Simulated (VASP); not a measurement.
# InSb (strained wurtzite), PBE single-point calculation: the unnamed code's output and VASP's

```
In Sb
1.0
     4.80970    0.00000    0.00000
    -2.40485    4.16533    0.00000
     0.00000    0.00000    7.46911
In Sb
2 2
Direct
  0.33333 0.66667 0.99596
  0.66667 0.33333 0.49596
  0.33333 0.66667 0.37904
  0.66667 0.33333 0.87904
```

The unnamed code printed

```
SCF 1 converged in 7 iterations: F = -24165.058238 eV  dr2 = 1.19e-8
  greatest PAW one-centre occupation: 0.995 electrons in one spin orbital (limit 2), on the Sb atom at site 2 (counted from 0), in its partial waves of l = 2
NSCF: frozen V_eff on 8 k-points
SCF converged after 7 iterations
Free energy (F): -24165.058238 eV
Harris-Foulkes:  -24165.058238 eV  (|F-HF|=1.89e-8)
Internal energy: -24165.057612 eV  (E = F + TS)
E sigma→0 (E₀):  -24165.057925 eV
Entropy (-TS):   -0.000626 eV (-0.156 meV/atom)
Fermi energy:    6.179302 eV
--- Per-component energies (eV) ---
  E_band       = -575.426079
  E_kinetic    = 897.147706
  E_local      = -6657.454583  (includes V_loc(G=0)·N_el)
  E_nonlocal   = 1459.185800
  E_hartree    = 2856.317132
  E_xc         = -705.547741
  E_vxc        = -388.464843  (∫ρ·V_xc dr)
  E_paw        = -17461.928735  (= ΣΔE_a)
  E_vpaw       = -1598.480709  (= ΣTr[D̂ρ^β])
  E_aug_tail   = 0.000048  (compensation charges beyond the density's cutoff)
  E_ewald      = -4552.777239
  E_smearing   = -0.000626  (= −TS)
  E_closure    = -0.000000  (closes the sum)
  Σ components = -24165.058238   (vs F -24165.058238, Δ=0.00e0)
--- Forces (eV/Å), atoms counted from 1 ---
  atom   1  In     0.00000000    -0.00000000    -0.03920363
  atom   2  In     0.00000000     0.00000000    -0.03920363
  atom   3  Sb     0.00000000    -0.00000000     0.03920432
  atom   4  Sb    -0.00000000     0.00000000     0.03920432
  max |Σ_I F_I| component: 1.37e-6 eV/Å
--- Stress (GPa, compression-positive) ---
       -1.669146      -0.000000       0.000000
        0.000000      -1.669146       0.000000
        0.000000       0.000000       1.148143
  P = ⅓ Tr σ = -0.7300 GPa (-7.300 kbar)
--- Band table (eV; the first three rows and the last of 21) ---
  k-point 0: bands = ["-22.2072", "-22.2072", "-22.2072", "-22.2072", "-22.2046", "-22.2045", "-22.1950", "-22.1950", "-22.1937", "-22.1937", "-8.2436", "-8.2005", "-8.1963", "-8.1963", "-8.1866", "-8.1866", "-8.1435", "-8.1435", "-8.1345", "-8.1345", "-3.9318", "-2.6378", "1.1049", "5.1414", "5.1414", "5.5614", "6.0083", "6.2046", "6.2046", "6.3448", "8.9433", "8.9433", "9.7338"]
  k-point 1: bands = ["-22.2072", "-22.2072", "-22.2072", "-22.2072", "-22.2046", "-22.2045", "-22.1948", "-22.1948", "-22.1938", "-22.1938", "-8.2372", "-8.2067", "-8.1952", "-8.1952", "-8.1883", "-8.1883", "-8.1419", "-8.1419", "-8.1355", "-8.1355", "-3.7964", "-2.9148", "1.6395", "4.3680", "5.2649", "5.2649", "6.0025", "6.0025", "6.1981", "7.0398", "9.1398", "9.1398", "9.5830"]
  k-point 2: bands = ["-22.2072", "-22.2072", "-22.2072", "-22.2072", "-22.2045", "-22.2045", "-22.1943", "-22.1943", "-22.1943", "-22.1943", "-8.2219", "-8.2219", "-8.1920", "-8.1920", "-8.1920", "-8.1920", "-8.1384", "-8.1384", "-8.1384", "-8.1384", "-3.4170", "-3.4170", "2.8781", "2.8781", "5.5975", "5.5975", "5.5975", "5.5975", "6.7165", "6.7165", "9.6173", "9.6173", "9.6173"]
  k-point 20: bands = ["-22.2071", "-22.2071", "-22.2071", "-22.2071", "-22.2040", "-22.2040", "-22.1943", "-22.1943", "-22.1943", "-22.1943", "-8.2405", "-8.2405", "-8.1809", "-8.1809", "-8.1758", "-8.1758", "-8.1413", "-8.1413", "-8.1410", "-8.1410", "-2.4447", "-2.4447", "0.8041", "0.8041", "3.5982", "3.5982", "5.1683", "5.1683", "7.9744", "7.9744", "10.5642", "10.5642", "10.6043"]
```

Each program uses its own PAW datasets. VASP's cell holds 36 valence electrons and the unnamed code's 56. The unnamed code's stress includes a Pulay correction; VASP's doesn't.

**Question.** What does VASP give for the same cell and level of theory?

**Answer.** gap between bands v and c -0.19 eV (bands overlap: a metal); least direct gap 0.00 eV; pressure -0.7 GPa; largest force 0.04 eV/Å.

From OUTCAR

```
k-points           NKPTS =     21   k-points in BZ     NKDIM =     21   number of bands    NBANDS=     26

   NELECT =      36.0000    total number of electrons

   dimension x,y,z NGX =    36 NGY =   36 NGZ =   56
   dimension x,y,z NGXF=    72 NGYF=   72 NGZF=  112

  energy-cutoff  :      520.00
  volume of cell :      149.64
      direct lattice vectors                 reciprocal lattice vectors
     4.809704262  0.000000000  0.000000000     0.207912991  0.120038621  0.000000000
    -2.404852131  4.165326076  0.000000000     0.000000000  0.240077243  0.000000000
     0.000000000  0.000000000  7.469106455     0.000000000  0.000000000  0.133884824

 k-points in reciprocal lattice and weights: KPOINTS created by Atomic Simulation Env
   0.00000000  0.00000000  0.00000000       0.007
   0.16666667  0.00000000  0.00000000       0.042
   0.33333333  0.00000000  0.00000000       0.042
   0.50000000  0.00000000  0.00000000       0.021
   0.16666667  0.16666667  0.00000000       0.042
   0.33333333  0.16666667  0.00000000       0.083
   0.33333333  0.33333333  0.00000000       0.014
   0.00000000  0.00000000  0.25000000       0.014
   ...

 E-fermi :   4.0986

 k-point     1 :       0.0000    0.0000    0.0000
  band No.  band energies     occupation
      1     -10.3271      2.00000
      2     -10.2853      2.00000
      3     -10.2798      2.00000
      4     -10.2798      2.00000
      5     -10.2708      2.00000
      6     -10.2708      2.00000
      7     -10.2272      2.00000
      8     -10.2272      2.00000
      9     -10.2176      2.00000
     10     -10.2176      2.00000
     11      -6.0075      2.00000
     12      -4.7121      2.00000
     13      -0.9796      2.00000
     14       3.0613      2.00000
     15       3.0614      2.00000
     16       3.4854      2.00000
     17       3.9251      1.99966
     18       4.1269      0.39120
     19       4.1269      0.39120
     20       4.2675      0.00043
     21       6.8571      0.00000
     22       6.8571      0.00000
     23       7.6460      0.00000
     24       8.4049      0.00000
     25       8.4049      0.00000
     26       9.6494      0.00000

 k-point     2 :       0.1667    0.0000    0.0000
  band No.  band energies     occupation
      1     -10.3301      2.00000
      2     -10.2897      2.00000
      3     -10.2801      2.00000
      4     -10.2763      2.00000
      5     -10.2674      2.00000
      6     -10.2666      2.00000
      7     -10.2284      2.00000
      8     -10.2273      2.00000
      9     -10.2194      2.00000
     10     -10.2168      2.00000
     11      -5.8248      2.00000
     12      -4.5881      2.00000
     13      -1.0007      2.00000
     14       1.8073      2.00000
     15       1.9379      2.00000
     16       2.7326      2.00000
     17       3.8817      1.99996
     18       3.8901      1.99994
     19       5.0573      0.00000
     20       5.3756      0.00000
     21       6.9274      0.00000
     22       7.2935      0.00000
     23       7.8152      0.00000
     24       8.5481      0.00000
     25       9.1238      0.00000
     26       9.6255      0.00000

 k-point     3 :       0.3333    0.0000    0.0000
  band No.  band energies     occupation
      1     -10.3355      2.00000
      2     -10.3053      2.00000
      3     -10.2748      2.00000
      4     -10.2701      2.00000
      5     -10.2602      2.00000
      6     -10.2586      2.00000
      7     -10.2310      2.00000
      8     -10.2261      2.00000
      9     -10.2228      2.00000
     10     -10.2153      2.00000
     11      -5.3414      2.00000
     12      -4.3611      2.00000
     13      -1.2321      2.00000
     14       0.2869      2.00000
     15       1.1924      2.00000
     16       2.2468      2.00000
     17       3.0746      2.00000
     18       3.4579      2.00000
     19       5.2190      0.00000
     20       5.8156      0.00000
     21       7.6747      0.00000
     22       7.8542      0.00000
     23       8.2287      0.00000
     24       9.5783      0.00000
     25       9.9436      0.00000
     26      10.3887      0.00000

 ...

  Total       -1.5739018     -1.5739018      1.0569098     -0.0000000      0.0000000      0.0000000
  in kB      -16.8520287    -16.8520287     11.3165088     -0.0000000      0.0000000      0.0000000
  external PRESSURE =      -7.4625162 kB  Pullay stress =       0.0000000 kB

 POSITION                                       TOTAL-FORCE (eV/Angst)
 -----------------------------------------------------------------------------------
      0.00000      2.77688      7.43894         0.000000     -0.000000     -0.039311
      2.40485      1.38844      3.70439        -0.000000      0.000000     -0.039311
      0.00000      2.77688      2.83108         0.000000     -0.000000      0.039311
      2.40485      1.38844      6.56563        -0.000000      0.000000      0.039311
 -----------------------------------------------------------------------------------
    total drift:                                0.000000      0.000000      0.001481

  FREE ENERGIE OF THE ION-ELECTRON SYSTEM (eV)
  ---------------------------------------------------
  free  energy   TOTEN  =       -13.7884842177 eV

  energy  without entropy=      -13.7878642857  energy(sigma->0) =      -13.78817425
```

Run time: the PBE single point behind this (4 atoms in its input) needed 69 s of wall time on one MPI rank of Intel Xeon Platinum 8488C. The command was `mpirun -np 1 vasp_std`. The host was shared with other jobs.
